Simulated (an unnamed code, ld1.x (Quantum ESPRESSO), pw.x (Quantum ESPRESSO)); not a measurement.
From atom to crystal: TM potential for Al (Z = 13)

```
Element                 : aluminium
Generator               : ld1.x (Quantum ESPRESSO) 7.5
Type                    : norm-conserving Troullier–Martins (Kleinman–Bylander form)
Functional              : PBE
Relativity              : scalar-relativistic
Frozen core             : [Ne]
Valence charge          : 3
Reference configuration : 3s1 3p2
Partial waves           : 3p (bound): rc 2.65 bohr; 3d channel at -0.2 Ry: rc 2.00 bohr; 3s (bound): rc 1.70 bohr
Local potential         : the s channel
Core correction         : a·sin(br)/r model core inside 1.70 bohr
```

Crystal test: bcc Al in pw.x 7.5, no spin, 14³ k-points, Fermi–Dirac smearing 0.01 Ry, cutoffs 50/200 Ry. The reference is all-electron LAPW (unnamed code) with the same functional, mesh and smearing; V0 and B0 come from Birch–Murnaghan fits to the pressures at five volumes. Errors are pseudo minus all-electron; Δ is the rms difference of the E(V) curves that follow from these fits, minima aligned, over ±6 % about the mean V0. Mesh and smearing are coarse, so the numbers serve the comparison and aren't converged zero-temperature values; the lattice is a test structure that the element need not adopt.

All-electron: a0 = 3.237 Å (V0 = 16.96 Å³/atom), B0 = 68.4 GPa.

**Question.** How far does the potential miss the all-electron equation of state?

**Answer.** mean pressure error (GPa): -0.45; a0 (Å): 3.230; a0 error (%): -0.22; B0 error (%): +1.9; Δ (meV/atom): 1.7.

```csv
V (Å³/atom),P all-electron (GPa),P pseudo (GPa)
16.098,4.02,3.53
16.521,1.91,1.45
16.945,0.07,-0.38
17.369,-1.53,-1.97
17.792,-2.94,-3.36
```

**Question.** At the middle volume, how do free energy and pressure move when the wave cutoff is lowered (ecutrho kept at four times it)?

**Answer.**

| cutoff (Ry) | shift of F (meV/atom) | shift of P (GPa) |
| --- | --- | --- |
| 22 | +23.7 | -0.53 |
| 30 | +3.5 | -0.18 |
| 40 | +0.5 | +0.02 |

The 8 pw.x runs together took about 56 s on one core of a shared server CPU.
